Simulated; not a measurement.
Input and output of a band-structure calculation on AlIn₂As₃ as one 6-atom ordering (I-4m2) on the zincblende lattice (PBE). The cell was relaxed beforehand with r2SCAN.

```yaml
crystal:
  lattice:
    - [-2.1051513692, 2.1051513692, 8.9558972924]
    - [2.1051513692, -2.1051513692, 8.9558972924]
    - [2.1051513692, 2.1051513692, -8.9558972924]
  atoms:
    - { symbol: Al, position: [0.0, 0.0, 0.0] }
    - { symbol: As, position: [0.4258002758, 0.9258002758, 0.5] }
    - { symbol: In, position: [0.3374135546, 0.3374135546, 0.0] }
    - { symbol: As, position: [0.75, 0.25, 0.5] }
    - { symbol: In, position: [0.6625864454, 0.6625864454, 0.0] }
    - { symbol: As, position: [0.0741997242, 0.5741997242, 0.5] }
kpoints:
  mp_grid: { grid: [8, 8, 8] }
  band_path:
    path:
      - [[0.0, 0.0, 0.0], [-1.21968073325e-17, 1.21968073325e-17, 0.5], [0.25, 0.25, 0.25], [-1.831926085324e-17, 0.5, 1.831926085324e-17], [0.0, 0.0, 0.0], [0.5, 0.5, -0.5], [0.2638130141812, 0.7361869858188, -0.2638130141812]]
      - [[-0.2638130141812, 0.2638130141812, 0.2638130141812], [0.0, 0.0, 0.0]]
      - [[-1.21968073325e-17, 1.21968073325e-17, 0.5], [-0.02762602836247, 0.02762602836247, 0.5]]
      - [[0.5, 0.5, -0.02762602836247], [0.5, 0.5, -0.5]]
    npoints: 10
hamiltonian:
  xc: pbe
scf:
  occupations: { method: fermi_dirac, width: 0.02 }
  n_extra_bands: 5
output:
  forces: true
  stress: true
  eigenvalues: true
```

Some lines of the output have been replaced by numbered gaps.
```
Pseudopotential: Al, paw, valence charge 3, recommended cutoff 420 eV (normal)
Pseudopotential: As, paw, valence charge 15, recommended cutoff 420 eV (normal)
Pseudopotential: In, paw, valence charge 13, recommended cutoff 420 eV (normal)
Functional definition: PBE
Crystal: 6 atoms, lattice volume = 158.758 Å³
Basis set: ecut = 420 eV, 3097 PW (Γ), FFT grids on a1+a3, a2+a3, a3
Bands: 42, of which v1, the nominal top of the filled ones, is band 37 counted from 1 (36 counted from 0)
Symmetry: 8 space group operations
Space group: I-4m2 (ITA 119)
k-points: 59 of 512 (time reversal used)
SCF 1 converged in 7 iterations: F = -26303.424064 eV  dr2 = 7.82e-8
SCF converged after 7 iterations
Free energy (F): -26303.424064 eV
Fermi energy:    7.398267 eV
--- Forces (eV/Å), atoms counted from 1 ---
  atom   1  Al      0.00000      0.00000      0.00000
  atom   2  As      0.00000      0.00000      0.04913
  atom   3  In      0.00000      0.00000      0.00701
  atom   4  As      0.00000      0.00000      0.00000
  atom   5  In      0.00000      0.00000    -0.00701
  atom   6  As      0.00000      0.00000    -0.04913
--- Stress (GPa, compression-positive) ---
[1]
--- Band table (eV; the first three rows and the last of 59) ---
  k-point 0: bands = […, 5.0475, 5.6120, 5.6120, 7.0206, 7.2387, 7.2387, 7.5394, 8.9950, 9.2206, 9.7303, …]
  k-point 1: bands = […, 4.7446, 5.3005, 5.5283, 5.6724, 6.6298, 6.7592, 9.2392, 9.7526, 10.1744, 10.5331, …]
  k-point 2: bands = […, 4.0756, 4.0933, 5.6334, 5.6369, 5.8159, 6.0116, 9.5508, 9.8085, 10.1229, 10.8075, …]
  k-point 58: bands = […, 4.8610, 5.0882, 6.2787, 6.2787, 6.6011, 6.6011, 8.6168, 9.2374, 9.8403, 9.8879, …]
```

Question: Fill in the blanks. They hold the stress.

Answer:
```
[1]
        1.975552       0.000000       0.000000
        0.000000       1.975552       0.000000
        0.000000       0.000000       1.969811
  P = ⅓ Tr σ = 1.9736 GPa (19.736 kbar)
```

Levels along the path, in eV from the valence top (v1 is the last filled band, c1 the first empty one):
```tsv
point	distance (1/Å)	v2	v1	c1	c2
Γ	0.00	0.00	0.00	0.30	1.76
·	0.53	-1.42	-1.23	2.31	2.57
X	1.06	-2.24	-2.23	1.50	1.96
·	1.14	-2.29	-2.27	1.62	2.04
P	1.23	-2.38	-2.32	1.92	1.99
·	1.60	-1.73	-1.57	2.07	2.52
N	1.98	-0.82	-0.71	1.18	2.32
·	2.36	-0.99	-0.24	1.95	2.16
Γ	2.74	0.00	0.00	0.30	1.76
·	2.92	-0.24	-0.24	1.17	1.79
M	3.09	-0.64	-0.64	1.38	2.00
·	3.45	-0.66	-0.56	1.56	1.79
S	3.80	-0.84	-0.67	1.47	1.71
S₀	3.80	-0.84	-0.67	1.47	1.71
·	4.11	-1.16	-0.35	2.17	2.40
·	4.51	-0.25	-0.01	0.72	1.82
Γ	4.59	0.00	0.00	0.30	1.76
X	4.59	-2.24	-2.23	1.50	1.96
·	4.60	-2.25	-2.23	1.51	1.96
·	4.63	-2.26	-2.24	1.54	1.99
R	4.64	-2.27	-2.25	1.55	2.01
G	4.64	-2.27	-2.25	1.55	2.01
·	4.84	-2.15	-2.00	2.40	2.73
·	5.34	-0.53	-0.32	2.20	2.61
M	5.64	-0.64	-0.64	1.38	2.00
```

With PBE the gap is 0.30 eV and direct, at Γ. With the atoms held, the mean pressure is +1.97 GPa (compression positive). The largest force is 0.05 eV/Å.

Run as `dft run input.yaml --threads 2 --pin off --max-ram 18432MiB --backend cpu --events-out ev --progress --plain --runs-dir out`.

Question: It ran on 2 threads of AMD EPYC 7R13 Processor (Zen 3) (shared host), load about 1.4 per core. About how long did it take, and what peak of host memory did it reach?

Answer: About 23 s, with a peak of 0.75 GiB.

The calculation is spin-unpolarised, and the structure need not be a phase that has been made.

Spin-orbit coupling is left out, which matters wherever the heavy atoms make up the band edges.
